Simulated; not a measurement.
# ThGa: relaxation

input.yaml:

```yaml
crystal:
  lattice:
    - [0.0, 2.968253, 2.968253]
    - [2.968253, 0.0, 2.968253]
    - [2.968253, 2.968253, 0.0]
  atoms:
    - { symbol: Th, position: [0.0, 0.0, 0.0] }
    - { symbol: Ga, position: [0.5, 0.5, 0.5] }
  symmetry: { tolerance: 0.0003 }
kpoints:
  mp_grid: { grid: [10, 10, 10], shift: [0, 0, 0] }
magnetization:
  spin_polarized: false
scf:
  occupations: { method: fermi_dirac }
  lower_state_search: "off"
hamiltonian:
  pseudopotentials: { kind: paw }
  xc: r2scan
basis:
  ecutwfc: 500
  fft_grid_basis: typed
relax:
  max_steps: 80
  cell: { p_target: 0.0 }
  f_tol: 0.03
output:
  forces: true
  stress: true
  eigenvalues: true
  bader: true
  populations: true
  elf: true
  write_potential: true
  volumetric_format: npy
  dos:
    e_range: [-12, 8]
    de: 0.05
    projected: { site_lists: { Ga: [Ga], Th: [Th] } }
  write_density: true
checkpoint:
  read: saved_state
```

The command:

```bash
dft run input.yaml --threads 2 --pin off --max-ram 3584MiB --backend cpu --events-out ev --progress --plain --runs-dir out
```

Origin of the cell: a known structure type with other elements, at an estimated volume, so it need not be a known compound.

The smearing width isn't typed, so it takes its default of 0.1 eV.

The saved state is a converged single point of the same cell.

Steps («new basis» is an SCF on plane waves selected anew at the same cell):

```
step  ΔF (meV/atom)  max force component (eV/Å)  P (GPa)  volume (Å³)  SCF iterations   step was
   1            0.0                       0.000     7.63        52.30               6   accepted
   2          -35.8                       0.000    -3.52        60.33               8   accepted
   3          -53.8                       0.000    -0.41        57.55               7   accepted
   4          -54.0                       0.000    -0.03        57.24               4   accepted
   5          -54.9                       0.000    -0.01        57.24               8  new basis
```

Before:

Space group Fm-3m (No. 225); the run's cell has a = 4.198 Å, b = 4.198 Å, c = 4.198 Å, α = 60.00°, β = 60.00°, γ = 60.00°. Shortest distances: Ga–Th 2.97 Å.

The relaxed structure.

Space group Fm-3m (No. 225); the run's cell has a = 4.326 Å, b = 4.326 Å, c = 4.326 Å, α = 60.00°, β = 60.00°, γ = 60.00°. Shortest distances: Ga–Th 3.06 Å.

```yaml
crystal:
  lattice:
    - [0.00000, 3.05879, 3.05879]
    - [3.05879, 0.00000, 3.05879]
    - [3.05879, 3.05879, 0.00000]
  atoms:
    - { symbol: Th, position: [0.00000, 0.00000, 0.00000] }
    - { symbol: Ga, position: [0.50000, 0.50000, 0.50000] }
```

```
Free energy lowered by  : 54.9 meV/atom
Volume change           : 9.43 %
Final pressure          : -0.01 GPa
Relaxation steps listed : 5
```

Caveats: no moments, though an odd count or open d shells may carry them; no spin-orbit coupling, though heavy elements are present; the relaxation held the start's symmetry, so the end may be a saddle point.

The run took 19 s of wall time on 2 CPU thread(s) of a shared host, from a saved density.
